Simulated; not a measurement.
Method: DFT PBE, scalar-relativistic, plane waves, PAW. All cells share a 420 eV cutoff and Γ-centred k meshes spaced at most about 0.3 Å⁻¹ (about 0.25 or finer for metals, 2π included). No spin polarisation.

Each guess is relaxed in cell and atoms at zero pressure, on a coarse mesh first where it starts far from rest and then on a converged one. The steps can't lower the symmetry of the start, but it can rise. Energies are static (0 K, no zero-point motion).

Two unrelaxed guesses for Li7Sb:

A.

```
Li Sb
1.0
     5.84214    0.00000    0.00000
    -2.92107    5.05944    0.00000
     0.00000    0.00000    4.70650
Li Sb
7 1
Direct
  0.99961 0.49980 0.00000
  0.50020 0.00039 0.00000
  0.50020 0.49980 0.00000
  0.16493 0.83507 0.50000
  0.16493 0.32986 0.50000
  0.67014 0.83507 0.50000
  0.66667 0.33333 0.50000
  0.00000 0.00000 0.00000
```

B.

```
Li Sb
1.0
     3.02342   -4.41384    0.00000
     3.02342    4.41384    0.00000
    -2.99850    0.00000    4.59938
Li Sb
7 1
Cartesian
  1.5117 2.2069 0.0000
  1.5117 -2.2069 0.0000
  3.4901 1.6653 1.5211
  -0.4418 1.6653 3.0783
  -0.4418 -1.6653 3.0783
  3.4901 -1.6653 1.5211
  1.5242 0.0000 2.2997
  0.0000 0.0000 0.0000
```

Question: Do they relax into the same structure? If not, which is lower?

Answer: No. A ends lower, by 168 meV/atom. A: P-6m2 at 17.4 Å³/atom → P-6m2 at 18.8 Å³/atom; B: C2/m at 15.3 Å³/atom → C2/m at 21.1 Å³/atom. Counting Li atoms around Sb (those within 1.25 times the shortest such distance or 1.15 times the sum of covalent radii), the end of A has Sb 12 and the end of B has Sb 6. End of A. Conventional cell: a = 6.047 Å, c = 4.746 Å. Li on a site of symmetry mm2 is surrounded by 10 Li at 2.96–3.07 Å and 2 Sb at 3.02 Å; Li on a second site of symmetry mm2 is surrounded by 10 Li at 2.89–3.15 Å and 2 Sb at 2.90 Å; around Sb lie 12 Li at 2.90–3.02 Å; 1 more site not described. End of B. Conventional cell: a = 7.741 Å, b = 11.135 Å, c = 5.473 Å, β = 134.2°. Li on a site of symmetry -1 is surrounded by 2 Li at 2.63 Å; Li on a site of symmetry 1 is surrounded by 4 Li at 2.63–2.91 Å, 1 Sb at 2.69 Å and 1 Li at 3.07 Å; around Sb lie 6 Li at 2.69–2.77 Å; 1 more site not described.

Ends held by symmetry can be saddle points. Spin–orbit coupling, which can matter for Sb, is left out.
